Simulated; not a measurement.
All numbers below come from DFT PBE, scalar-relativistic, plane waves, PAW. Settings: cutoff 420 eV, Γ-centred meshes spaced at most about 0.3 Å⁻¹, and about 0.25 Å⁻¹ or finer for metals (2π included), Gaussian smearing. No spin polarisation in the final relaxations.

These are static total energies at zero pressure. All come from trial cells, and lower structures may exist.

Question: Which of these relaxed structures of Si is the lowest in energy?
A.

```
CELL_PARAMETERS angstrom
3.90548 0.00000 0.00000
-1.95274 3.38225 0.00000
0.00000 0.00000 4.11619
ATOMIC_POSITIONS crystal
Si 0.50000 0.50000 0.33333
Si 0.50000 0.00000 0.00000
Si 0.00000 0.50000 0.66667
```

B.

```
CELL_PARAMETERS angstrom
2.64778 0.00000 0.00000
-1.32389 2.29304 0.00000
0.00000 0.00000 2.48753
ATOMIC_POSITIONS crystal
Si 0.00000 0.00000 0.50000
```

C.

```
CELL_PARAMETERS angstrom
0.00000 5.12531 5.12531
5.12531 0.00000 5.12531
5.12531 5.12531 0.00000
ATOMIC_POSITIONS crystal
Si 0.25000 0.25000 0.25000
Si 0.88295 0.88295 0.88295
Si 0.88295 0.88295 0.35115
Si 0.88295 0.35115 0.88295
Si 0.35115 0.88295 0.88295
Si 0.64885 0.11705 0.11705
Si 0.11705 0.11705 0.64885
Si 0.11705 0.64885 0.11705
Si 0.11705 0.11705 0.11705
Si 0.75000 0.75000 0.75000
```

D.

```
CELL_PARAMETERS angstrom
6.61433 0.00000 0.00000
0.00000 2.51561 0.00000
0.00000 0.00000 6.03461
ATOMIC_POSITIONS crystal
Si 0.75000 0.00000 0.07379
Si 0.94134 0.00000 0.69443
Si 0.44134 0.00000 0.30557
Si 0.25000 0.00000 0.92621
Si 0.55866 0.00000 0.69443
Si 0.05866 0.00000 0.30557
```

Answer: A. It has space group P6_222 (No. 180); the next, C, with space group Fm-3m (No. 225), lies 90 meV/atom higher. Counting all near atoms (those within 1.25 times the shortest such distance or 1.15 times the sum of covalent radii), the lowest and the next both have Si 4.

For metals, differences of a few meV/atom aren't resolved. Cells relaxed within their symmetry can be saddle points. The part of the Crystallography Open Database at hand lists Si in space groups No. 64, 74, 164, 191, 194 and others; sharing a group (Fm-3m and P6/mmm) doesn't make a cell the listed structure. Some candidate types were left out of the draw beforehand, so a known form may be missing.

Cost: 4 of the runs behind this (PBE cell relaxation) needed 11 to 87 s of wall time each, on one thread of various AMD EPYC and Intel Xeon processors. Launch command: `dft run input.yaml --threads 1 --pin off --max-ram 2560MiB --backend cpu --events-out ev --progress --plain --runs-dir out`. The hosts were shared, and the program was a development build.
